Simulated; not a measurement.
Here is an unrelaxed guess for HfSn3O8.

Space group I4/mmm (No. 139). a = 5.608 Å, b = 5.608 Å, c = 11.216 Å, α = 90.00°, β = 90.00°, γ = 90.00°
| atom | site | symmetry | x | y | z |
| --- | --- | --- | --- | --- | --- |
| Hf | 2a | 4/mmm | 0.0000 | 0.0000 | 0.0000 |
| Sn | 4d | -4m2 | 0.0000 | 0.5000 | 0.2500 |
| Sn | 2b | 4/mmm | 0.5000 | 0.5000 | 0.0000 |
| O | 16m | ..m | 0.2500 | 0.2500 | 0.1250 |

Method: DFT PBE, scalar-relativistic, plane waves, PAW. Cutoff 420 eV; k points 4×4×4 on the computed 12-atom cell (Γ-centred); Gaussian smearing, width 0.10 eV; no spin polarisation.

Formation energies are uncorrected and refer to the elements' standard structures at the same level (O₂ as a molecule). The references include grey tin.

Question: Estimate its pressure, forces and energy as it stands.

Answer: The pressure is -28.4 GPa (the mean over three directions, positive in compression), the largest force is 0.51 eV/Å, and the energy is −1.45 eV/atom against the elements. The shortest distance is 2.43 Å.

Question: How much does it gain on relaxing, and where does it end?

Answer: Relaxing gains about 0.39 eV/atom in 14 ionic steps and ends at −1.840 eV/atom on the finer mesh. The symmetry stays I4/mmm (No. 139). The volume per atom shrinks by 23.2 %, from 14.7 to 11.3 Å³. The shortest distance goes from 2.43 Å (Hf–O and Sn–O) to 2.22 Å (Hf–O). Conventional cell: a = 5.135 Å, c = 10.270 Å. Hf is surrounded by 8 O at 2.22 Å; Sn on a site of symmetry -4m2 has 8 O at 2.23 Å; O has 1 Hf at 2.22 Å, 3 Sn at 2.23 Å and 6 O at 2.56–2.58 Å; 1 more site not described.

The last run used an 8×8×8 mesh for its 12-atom cell and Gaussian smearing of 0.02 eV. These runs have no spin–orbit coupling, which can matter for Hf. The relaxation can't lower the symmetry of the start. Symmetry constrained the relaxation, so the result can be a saddle point. Another cell of HfSn3O8 relaxed alike, in Cm, lies 185 meV/atom lower, so this cell isn't the stable form at this level.

Wall-clock times with 12 atoms in the input, where recorded: PBE single point, 20 s; PBE cell relaxation (4 runs), 71 s to 13 min each. They ran on one thread of Intel Xeon at 2.5 GHz (Skylake/Cascade Lake). Launch command: `dft run input.yaml --threads 1 --pin off --max-ram 2560MiB --backend cpu --events-out ev --progress --plain --runs-dir out`. Each time covers all that its run computed. The hosts were shared, and the program was a development build.
